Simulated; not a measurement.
## Cr started on a Si site in 4H-SiC, 96 atoms, charge +3

The calculation used DFT, PBEsol, PAW, plane waves.

Command:

```sh
dft run in.yaml --threads 8 --pin off --max-ram 118750MiB --runs-dir r --events-out ev --progress --plain --backend cuda --devices 0, --max-vram 170GiB
```

The input less its lattice and atoms (starting moments on atoms near the defect: 1 μB in all):

```yaml
crystal:
  symmetry: { detect: false }
kpoints:
  mp_grid: { grid: [1, 1, 1], shift: [0.25, 0.25, 0.25] }
hamiltonian:
  xc: pbesol
total_charge: 3
magnetization:
  spin_polarized: true
scf:
  occupations: { method: fermi_dirac, width: 0.01 }
relax:
  f_tol: 0.03
  max_steps: 80
  escape_saddle: false
  adjacent_minimum: "off"
output:
  forces: true
  eigenvalues: true
  populations: true
  charged_corrections: { epsilon: 9.7 }
```

Start:

```xyz
96
Lattice="9.2342 0.0000 0.0000 0.0000 10.6627 0.0000 0.0000 0.0000 10.0759" Properties=species:S:1:pos:R:3 pbc="T T T"
Si    9.2317   10.6556    5.0155
Si    3.0670    0.0433    5.0164
Si    1.5310    2.6958    4.9983
Si    9.2308    5.3337    5.0398
Si    6.1687   10.6392    5.0157
Si    4.6078    2.6582    5.0102
Si    1.5311    7.9762    5.0360
Si    7.7245    2.6598    4.9864
Si    6.1400    5.3488    5.0588
Si    4.6044    8.0432    5.0405
Si    7.7274    7.9698    5.0455
Si    9.2126    1.7378    2.5134
Si    3.0953    1.7579    2.5272
Si    1.5330    4.4227    2.5017
Si    0.0029    7.1299    2.5077
Si    6.1353    1.7539    2.5074
Si    4.6142    4.4486    2.4991
Si    3.1256    7.0859    2.5117
Si    1.5516    9.7661    2.5253
Si    7.7049    4.4436    2.5633
Si    6.1670    7.0927    2.5174
Si    4.6416    9.7431    2.5278
Si    7.6804    9.7800    2.5496
Si    1.5567    0.8806    7.5670
Si    9.2313    3.5892    7.5605
Si    4.6202    0.8713    7.5580
Si    3.1086    3.5783    7.5748
Si    1.5617    6.2455    7.5761
Si    0.0434    8.8459    7.5585
Si    7.6996    0.8834    7.5425
Si    6.1556    3.5411    7.5325
Si    4.6064    6.2109    7.5389
Si    3.0883    8.8676    7.5436
Si    7.7168    6.2291    7.5635
Si    6.1792    8.8598    7.5696
Si    0.0069    0.0129    0.0062
Si    3.0679    0.0023    0.0041
Si    1.5190    2.6946    0.0116
Si    9.1611    5.3413    0.0266
Si    6.1540   10.6306   10.0596
Si    4.6311    2.6526    0.0221
Si    3.0940    5.3611   10.0680
Si    1.5222    8.0044    0.0134
Si    7.7199    2.7020   10.0458
Si    6.1827    5.3157   10.0407
Si    4.6093    7.9835   10.0678
Si    7.6872    8.0056    0.0131
Cr    3.0969    5.3012    5.0354
C     0.0248    0.0075    1.8683
C     3.1006    0.0182    1.8836
C     1.5590    2.6685    1.9012
C     0.0057    5.3512    1.8701
C     6.1695   10.6601    1.8613
C     4.6277    2.6862    1.9145
C     3.0937    5.3378    1.8898
C     1.5159    7.9987    1.8562
C     7.7205    2.6780    1.8780
C     6.1688    5.3311    1.8753
C     4.6186    8.0362    1.8938
C     7.7219    8.0088    1.8993
C     0.0051   10.6234    6.9027
C     3.0595   10.6377    6.9192
C     1.5394    2.6631    6.8945
C     9.2021    5.3559    6.9146
C     6.1878    0.0265    6.9191
C     4.6159    2.6814    6.9118
C     3.0685    5.3641    6.9250
C     1.5529    7.9909    6.9183
C     7.6973    2.6570    6.9001
C     6.1334    5.3494    6.9532
C     4.6279    8.0172    6.9630
C     7.6511    7.9719    6.8947
C     0.0047    1.7596    4.4315
C     3.0788    1.7972    4.3727
C     1.5254    4.4520    4.3744
C     9.2034    7.0808    4.4006
C     6.1416    1.8010    4.4011
C     4.6163    4.4278    4.4083
C     3.0918    7.0831    4.4015
C     1.5317    9.7834    4.3953
C     7.7129    4.4516    4.4003
C     6.1309    7.0738    4.4261
C     4.5680    9.7465    4.4102
C     7.7193    9.7938    4.4265
C     1.5785    0.8928    9.4811
C     9.1993    3.5790    9.4365
C     4.5796    0.8870    9.4339
C     3.0715    3.5410    9.4445
C     1.5059    6.2537    9.4250
C     9.2247    8.8775    9.4692
C     7.6589    0.8963    9.4134
C     6.1380    3.5457    9.4398
C     4.5895    6.1969    9.4173
C     3.0756    8.8789    9.4836
C     7.7027    6.2152    9.4300
C     6.1879    8.9027    9.3963
```

Steps:

| step | energy less the first (eV) | largest force component (eV/Å) |
| --- | --- | --- |
| start | 0.000 | 1.772 |
| 1 | -1.296 | 0.961 |
| 2 | -1.632 | 1.091 |
| 3 | -1.791 | 0.092 |
| 4 | -1.793 | 0.031 |
| 5 | -1.793 | 0.009 |

End:

```
Si Cr C
1.0
     9.23420    0.00000    0.00000
     0.00000   10.66274    0.00000
     0.00000    0.00000   10.07595
Si Cr C
47 1 48
Direct
  0.00002 0.99984 0.49996
  0.33323 0.99907 0.50011
  0.16758 0.24658 0.50104
  0.99691 0.50254 0.50110
  0.66665 0.99984 0.50000
  0.49948 0.24654 0.50103
  0.16293 0.75117 0.50106
  0.83337 0.24955 0.49996
  0.66912 0.50209 0.50108
  0.50344 0.75103 0.50123
  0.83311 0.75134 0.50016
  0.00030 0.16662 0.24937
  0.33384 0.16623 0.24949
  0.16733 0.41690 0.24606
  0.99969 0.66720 0.24953
  0.66729 0.16658 0.24941
  0.50010 0.41672 0.24624
  0.33335 0.66640 0.24620
  0.16697 0.91693 0.24951
  0.83374 0.41636 0.24907
  0.66727 0.66707 0.24951
  0.50029 0.91690 0.24957
  0.83360 0.91707 0.24985
  0.16604 0.08251 0.75037
  0.99905 0.33287 0.74995
  0.49969 0.08243 0.75035
  0.33313 0.32959 0.74872
  0.16281 0.58516 0.74862
  0.99879 0.83404 0.75038
  0.83281 0.08329 0.74992
  0.66688 0.33274 0.75001
  0.50311 0.58503 0.74880
  0.33270 0.83383 0.75018
  0.83295 0.58401 0.75062
  0.66672 0.83401 0.75047
  0.00071 0.00019 0.00018
  0.33419 0.00023 0.00015
  0.16723 0.25012 0.99921
  0.00082 0.49970 0.99921
  0.66754 0.00013 0.00022
  0.50132 0.24999 0.99928
  0.33409 0.50008 0.99766
  0.16751 0.75048 0.99929
  0.83435 0.24972 0.99990
  0.66761 0.49967 0.99936
  0.50034 0.75047 0.99936
  0.83397 0.75036 0.00025
  0.33343 0.49978 0.49618
  0.99994 0.99997 0.18697
  0.33319 0.99992 0.18681
  0.16705 0.25026 0.18707
  0.00022 0.50021 0.18712
  0.66635 0.00001 0.18701
  0.49974 0.25016 0.18717
  0.33351 0.50001 0.18529
  0.16656 0.74963 0.18725
  0.83335 0.24997 0.18672
  0.66649 0.50013 0.18726
  0.49977 0.74968 0.18726
  0.83308 0.75012 0.18690
  0.99996 0.00018 0.68687
  0.33321 0.99990 0.68708
  0.16615 0.24976 0.68690
  0.99923 0.49988 0.68689
  0.66655 0.00016 0.68686
  0.50046 0.24964 0.68693
  0.33339 0.49994 0.68067
  0.16641 0.75055 0.68694
  0.83334 0.25007 0.68671
  0.66707 0.49979 0.68698
  0.49981 0.75056 0.68711
  0.83311 0.75031 0.68725
  0.00052 0.16719 0.43710
  0.33358 0.16595 0.43715
  0.16777 0.41752 0.43806
  0.99923 0.66720 0.43716
  0.66667 0.16727 0.43716
  0.49959 0.41720 0.43849
  0.33335 0.66509 0.43845
  0.16724 0.91613 0.43723
  0.83331 0.41639 0.43697
  0.66708 0.66691 0.43719
  0.49975 0.91610 0.43728
  0.83332 0.91746 0.43747
  0.16678 0.08352 0.93772
  0.00014 0.33324 0.93721
  0.50005 0.08347 0.93767
  0.33365 0.33380 0.93587
  0.16734 0.58309 0.93585
  0.00008 0.83325 0.93773
  0.83337 0.08320 0.93730
  0.66702 0.33323 0.93725
  0.49991 0.58311 0.93597
  0.33329 0.83347 0.93741
  0.83345 0.58326 0.93798
  0.66657 0.83330 0.93782
```

The run converged.

Time: 6.7 s of wall time on one NVIDIA GB200 with 8 processor threads, on a host shared with other runs; peak host memory 2 GiB.

Task: How much energy did the relaxation gain, and which atom moved most?

Result: 1.79 eV in 5 steps, from a start with small random displacements; atom 39 (Si) moved 0.09 Å, the median atom 0.04 Å (drift of the whole cell removed).

The moment started at 1 μB and ended at 0.9 μB; no other spin state is shown. The one k point has no symmetry partners, which can distort the end along one axis.
